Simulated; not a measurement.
## A decomposition energy, worked out: Zn5CdS6

All numbers below come from DFT PBE, scalar-relativistic, plane waves, PAW. All cells share a 420 eV cutoff and Γ-centred k meshes spaced at most about 0.3 Å⁻¹ (2π included). No spin polarisation.

The zero of energy is the elements' standard structures at the same level; no fitted shifts are applied.

Temperature and zero-point effects are left out. The reference form of S is held partly by dispersion forces, which this level lacks.

A trial structure of Zn5CdS6 (reached from: Zn and Cd ordered on wurtzite sites; relaxed: space group P3m1 (No. 156), a = 3.894 Å, c = 19.277 Å) has a formation energy of -0.776 eV/atom. At its composition the lowest mixture among the elements and 10 reference phases computed alike (others may be missing) consists of these:

```csv
phase,source,ΔE_f (eV/atom)
CdS (P6_3mc),COD,-0.660
ZnS (F-43m),COD,-0.822
```

**Question.** Write the balanced decomposition and find its energy per atom, per formula unit and per mole of formula units.

**Answer.** Balancing Zn, Cd and S gives Zn5CdS6 → CdS + 5 ZnS. The left side holds 12 atoms, and the products take 2/12 (CdS) and 10/12 (ZnS) of them. The mixture therefore lies at 2/12 × (-0.660) + 10/12 × (-0.822) = -0.795 eV/atom. The reaction energy is -0.795 − (-0.776) = -0.019 eV/atom. Times 12 atoms that is -0.228 eV per Zn5CdS6, and times 96.485 it is -22 kJ per mole of Zn5CdS6. Decomposition is downhill, so the trial structure is unstable against this mixture. A margin this small is within the errors of the functional.
